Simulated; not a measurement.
**Structures of Al$_{3}$Se: which is lowest?**

Plane-wave DFT with scalar-relativistic PAW potentials, cutoff 420 eV, Γ-centred meshes chosen by cell and gap, Gaussian smearing with energies taken to zero width. Every cell was relaxed (cell and atoms) in a run of its own, within the symmetry of its start. Functional: PBE.

Relaxed structures (starts from databases or built by putting these elements on another compound's sites):
A. Pm-3n, 8 atoms in the computed cell, a = 5.329 Å; sites (symmetry × multiplicity) Al -4m.2 × 6, Se m-3. × 2; start: built
B. Pm-3m, 4 atoms in the computed cell, a = 4.234 Å; sites (symmetry × multiplicity) Al 4/mm.m × 3, Se m-3m × 1; start: built
C. I4/mmm, 4 atoms in the computed cell, a = 3.971 Å, c = 9.625 Å; sites (symmetry × multiplicity) Al -4m2 × 4 + 4/mmm × 2, Se 4/mmm × 2; start: built

Problem. Rank them by energy. Could pressure change the order?

Solution.
```csv
structure,group,E − E(lowest) (meV/atom),V (Å³/atom),gap on mesh (eV)
C,I4/mmm,0.0,18.97,0.00
B,Pm-3m,63,18.97,0.00
A,Pm-3n,100,18.92,0.00
```

C is lowest, 63 meV/atom under B. The two lowest differ in volume by under 3 %, too little for a first-order estimate of what pressure does to that pair (other pairs aren't weighed here); with rigid cells even 3 % in favour of the higher one would need about 18 GPa. Other structures may lie lower than all of these, and vibrations aren't counted.

Spin polarisation was left out, and a magnetic state may lie lower.

Timing: 3 timed runs behind this (PBE cell relaxation; inputs of 4 to 8 atoms) needed 12 to 50 s of wall time each, on one thread of Arm Neoverse V2. Launch command: `dft run input.yaml --threads 1 --pin off --max-ram 2560MiB --backend cpu --events-out ev --progress --plain --runs-dir out`. The hosts were shared, so the times are rough. The program was a development build.
